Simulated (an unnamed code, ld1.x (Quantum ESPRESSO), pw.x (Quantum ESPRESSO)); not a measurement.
# What a changed setting does to a pw.x run (diamond Se)

Potential: ultrasoft, ld1.x (Quantum ESPRESSO) 7.5, LDA (PW92); core [Ar] 3d10, reference 4s2 4p4; waves: 4s (bound): rcut 1.40, rcutus 1.60 bohr; 4s channel at -0.9 Ry: rcut 1.40, rcutus 1.60 bohr; 4p (bound): rcut 1.85, rcutus 2.05 bohr; 4p channel at 2.3 Ry: rcut 1.85, rcutus 2.05 bohr; 4d channel at -0.05 Ry: rcut 1.30, rcutus 1.60 bohr; local part: all-electron potential smoothed inside 1.70 bohr (lloc = -1); core correction: a·sin(br)/r model core inside 1.18 bohr; augmentation: PSQ, inside the norm-conserving radii.

The reference run (k-mesh 8³, cutoffs 40/380 Ry, Fermi–Dirac 0.01 Ry, mixing_beta 0.4, conv_thr 1e-9, no spin) gives -0.08 GPa at 29.378 Å³/atom, where all-electron LAPW gives -0.04 GPa. This run, with its own iteration cap, changes tot_charge to 3, a wrong or extreme entry chosen on purpose.

```
&control
  calculation='scf', prefix='x', pseudo_dir='./', outdir='./tmp', tstress=.true., disk_io='none'
/
&system
  ibrav=0, nat=2, ntyp=1, ecutwfc=40, ecutrho=380, nbnd=14,
  occupations='smearing', smearing='fd', degauss=0.01, tot_charge=3
/
&electrons
  conv_thr=1e-09, mixing_beta=0.4, electron_maxstep=70
/
ATOMIC_SPECIES
Se 1.0 Se.UPF
CELL_PARAMETERS angstrom
  0.00000000 3.08560793 3.08560793
  3.08560793 0.00000000 3.08560793
  3.08560793 3.08560793 0.00000000
ATOMIC_POSITIONS crystal
Se 0.0000 0.0000 0.0000
Se 0.2500 0.2500 0.2500
K_POINTS automatic
8 8 8 0 0 0
```

```bash
pw.x < Se.scf.in > Se.scf.out
```

Task: How does the run end?

Result: It converges in 7 iterations; the free energy moves by -4.25 eV/atom and the pressure by -93.95 GPa. The cell is charged against a uniform background, so energy and pressure depend on the zero of the potential and are not those of the crystal.

```
Message from routine setup:
     using ibrav=0 with symmetry is DISCOURAGED, use correct ibrav instead
     lattice parameter (alat)  =       8.2462  a.u.
     unit-cell volume          =     396.5051 (a.u.)^3
     number of electrons       =         9.00
     number of Kohn-Sham states=           14
     kinetic-energy cutoff     =      40.0000  Ry
     charge density cutoff     =     380.0000  Ry
     scf convergence threshold =      1.0E-09
     Exchange-correlation= PW
     number of k points=    29  Fermi-Dirac smearing, width (Ry)=  0.0100
     iteration #  1     ecut=    40.00 Ry     beta= 0.40
     total energy              =     -49.34723468 Ry
     estimated scf accuracy    <       0.10691227 Ry
     iteration #  2     ecut=    40.00 Ry     beta= 0.40
     total energy              =     -49.33522276 Ry
     estimated scf accuracy    <       0.02806088 Ry
     iteration #  3     ecut=    40.00 Ry     beta= 0.40
     total energy              =     -49.33805071 Ry
     estimated scf accuracy    <       0.00017741 Ry
     iteration #  4     ecut=    40.00 Ry     beta= 0.40
     total energy              =     -49.33811002 Ry
     estimated scf accuracy    <       0.00002093 Ry
     iteration #  5     ecut=    40.00 Ry     beta= 0.40
     total energy              =     -49.33811297 Ry
     estimated scf accuracy    <       0.00000061 Ry
     iteration #  6     ecut=    40.00 Ry     beta= 0.40
     total energy              =     -49.33811301 Ry
     estimated scf accuracy    <       0.00000013 Ry
     iteration #  7     ecut=    40.00 Ry     beta= 0.40
     the Fermi energy is     0.8367 ev
!    total energy              =     -49.33811302 Ry
     estimated scf accuracy    <          4.6E-11 Ry
     smearing contrib. (-TS)   =      -0.00476664 Ry
     The total energy is F=E-TS. E is the sum of the following terms:
     one-electron contribution =      -2.18238908 Ry
     hartree contribution      =       3.74449965 Ry
     xc contribution           =     -17.63765174 Ry
     ewald contribution        =     -33.25780522 Ry
     convergence has been achieved in   7 iterations
          total   stress  (Ry/bohr**3)                   (kbar)     P=     -940.24
     Message from routine punch:
     Nothing written, as per user request (disk_io='none')
```

The run took about 12 s on one core of a shared host (Neoverse-V1, 32 threads, 247 GiB, load 14).
